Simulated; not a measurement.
# GdIn: the cost of one run

Computed with an electronic-structure code (DFT PBE+U (U_eff = 5 eV on Gd 4f) with spin–orbit coupling, plane waves, PAW, unless a step's input says otherwise).

**1. The system as given**

The structure is cubic, space group Pm-3m (No. 221). The conventional cell has a = 3.830 Å, b = 3.830 Å, c = 3.830 Å, α = 90.00°, β = 90.00°, γ = 90.00°. Gd (site symmetry m-3m) has 8 In at 3.32 Å as nearest neighbours. In (site symmetry m-3m) is surrounded by 8 Gd at 3.32 Å.

Coordinates:

```cif
data_structure
_symmetry_space_group_name_H-M 'P 1'
_symmetry_Int_Tables_number 1
_cell_length_a 3.8300
_cell_length_b 3.8300
_cell_length_c 3.8300
_cell_angle_alpha 90.000
_cell_angle_beta 90.000
_cell_angle_gamma 90.000
_cell_volume 56.18
loop_
_atom_site_label
_atom_site_type_symbol
_atom_site_fract_x
_atom_site_fract_y
_atom_site_fract_z
_atom_site_occupancy
Gd1 Gd 0.00000 0.00000 0.00000 1
In1 In 0.50000 0.50000 0.50000 1
```

The cell is the measured one, not relaxed. At PBE+U (U_eff = 5 eV on Gd 4f), without spin–orbit coupling, an earlier run found -0.72 GPa for this cell of 28.091 Å³/atom (8×8×8 mesh), a metal on this mesh, moments in the atoms' spheres Gd 7.24 μB.

**2. Spin-orbit coupling, moments along [0, 0, 1]**

input.yaml reads:

```yaml
crystal:
  lattice:
    - [3.829998023, 0.0, 0.0]
    - [0.0, 3.829998023, 0.0]
    - [0.0, 0.0, 3.829998023]
  atoms:
    - { symbol: Gd, position: [0.0, 0.0, 0.0], spin: 7.96, spin_axis: [0.0, 0.0, 1.0] }
    - { symbol: In, position: [0.5, 0.5, 0.5] }
basis:
  ecutwfc: 420
  ecutrho_ratio: 4
kpoints:
  mp_grid: { grid: [8, 8, 8] }
hamiltonian:
  xc: pbe
  hubbard: { sites: [{ species: Gd, l: f, u_eff: 5.0 }] }
scf:
  occupations: { method: gaussian, width: 0.05 }
  lower_state_search: "off"
  convergence: { dr2_threshold: 1.0e-09 }
output:
  forces: true
  stress: true
  eigenvalues: true
  populations: true
  hubbard: { sites: [{ species: Gd, l: f }] }
magnetization:
  noncollinear: true
  spin_orbit: true
checkpoint:
  read: start.run
  write: ck
  compress: false
  write_wavefunctions: false
  write_every: 100000
```

start.run holds the state of a PBE+U run on this cell.

Started as:

```console
> dft run input.yaml --threads 4 --pin off --max-ram 9216MiB --backend cpu --events-out ev --progress --plain --runs-dir out
```

What time and memory should one allow on 4 threads of Intel Xeon Platinum 8488C (Sapphire Rapids), shared host?

About 24 s, with a peak of 1.1 GiB.
